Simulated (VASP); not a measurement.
GeS:

```
CELL_PARAMETERS angstrom
0.00000 2.53884 2.53884
2.53884 0.00000 2.53884
2.53884 2.53884 0.00000
ATOMIC_POSITIONS crystal
Ge 0.00000 0.00000 0.00000
S 0.25000 0.25000 0.25000
```

The cell was built by a generator and needn't be a form met in nature.

```yaml
Program: VASP 6.6.1
Task: relaxation of cell and atoms
Functional: PBE
Potentials_or_basis: VASP PAW PBE potentials, release 64 (Ge_d, S)
Cutoff: 600 eV
k_mesh: 8 × 8 × 8
Occupations: fermi-dirac, width 0.02 eV
Spin: no spin polarisation
```

At the start: pressure 48.1 GPa; volume 16.36 Å³/atom.

Q: How do energy, volume and symmetry change on relaxing?

A: Over 6 steps the energy falls by 1237.0 meV/atom and the volume is 28.20 Å³/atom (+72.4 %); space group F-43m (No. 216, to 0.05 Å).

Step by step:
```csv
step,energy change (eV),largest force (eV/Å),pressure (GPa),volume (Å³)
1,0.0000,0.0000,48.14,32.73
2,-2.4140,0.0000,-3.24,61.98
3,-2.4725,0.0000,0.44,55.56
4,-2.4740,0.0000,0.13,56.23
5,-2.4738,0.0000,-0.27,56.78
6,-2.4741,0.0000,0.00,56.41
```

Final structure:
```
CELL_PARAMETERS angstrom
0.00000 3.04397 3.04397
3.04397 0.00000 3.04397
3.04397 3.04397 0.00000
ATOMIC_POSITIONS crystal
Ge 0.00000 0.00000 0.00000
S 0.25000 0.25000 0.25000
```

Caveat: the volume moved by over 15 % at a fixed basis, so the end points are rough.

The PBE cell relaxation behind this (2 atoms in its input) took 74 s (wall time) on one MPI rank of AMD EPYC 9R45 (Zen 5). Launch command: `mpirun -np 1 vasp_std > vasp.out`. The host was shared, so the time is rough.
